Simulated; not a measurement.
Crystal: Lu2Se3.

```
Lu Se
1.0
     4.05058    0.00000    0.00000
    -2.02529    3.50791    0.00000
     0.00000    0.00000   10.60520
Lu Se
2 3
Direct
  0.66667 0.33333 0.17519
  0.33333 0.66667 0.82481
  0.66667 0.33333 0.69599
  0.33333 0.66667 0.30401
  0.00000 0.00000 0.00000
```

The cell was built by a generator and needn't be a form met in nature.

Base run:

```yaml
Program: an electronic-structure code
Functional: LDA
Potentials_or_basis: built-in PAW
Cutoff: "420 eV (not typed: the program's choice for these potentials)"
k_mesh: 6 × 6 × 3
Occupations: fermi-dirac, width 0.05 eV
Spin: no spin polarisation
```

Its results: band gap on the k mesh 1.80 eV, indirect (least direct gap 2.37 eV); pressure -4.3 GPa; largest force 0.499 eV/Å.

Question: The run is repeated on the same cell with these changes: spin from no spin polarisation to spin-orbit coupling, no magnetisation; potential files from those of the base run to others of the same set. What comes out?

Answer: Band gap on the k mesh 1.64 eV, indirect (least direct gap 2.20 eV); pressure -4.4 GPa; largest force 0.511 eV/Å.

Spin-orbit coupling splits the band edges, which narrows the gap.

Caveats: the PAW data sets come from PBE, with cores solved anew for the run's functional, which leaves a small shift of forces and pressure; spin-orbit coupling is left out, which moves the levels of the heavy elements (some runs).

Wall times with 5 atoms in the input: LDA band structure, 23 s; LDA band structure with spin-orbit coupling, 2.5 min. They ran on 2 threads of Intel Xeon Platinum 8488C (Sapphire Rapids). Launch command: `dft run input.yaml --threads 2 --pin off --max-ram 5632MiB --backend cpu --events-out ev --progress --plain --runs-dir out`. Each time covers all that its run computed. The hosts were shared, so the times are rough. The program was a development build.
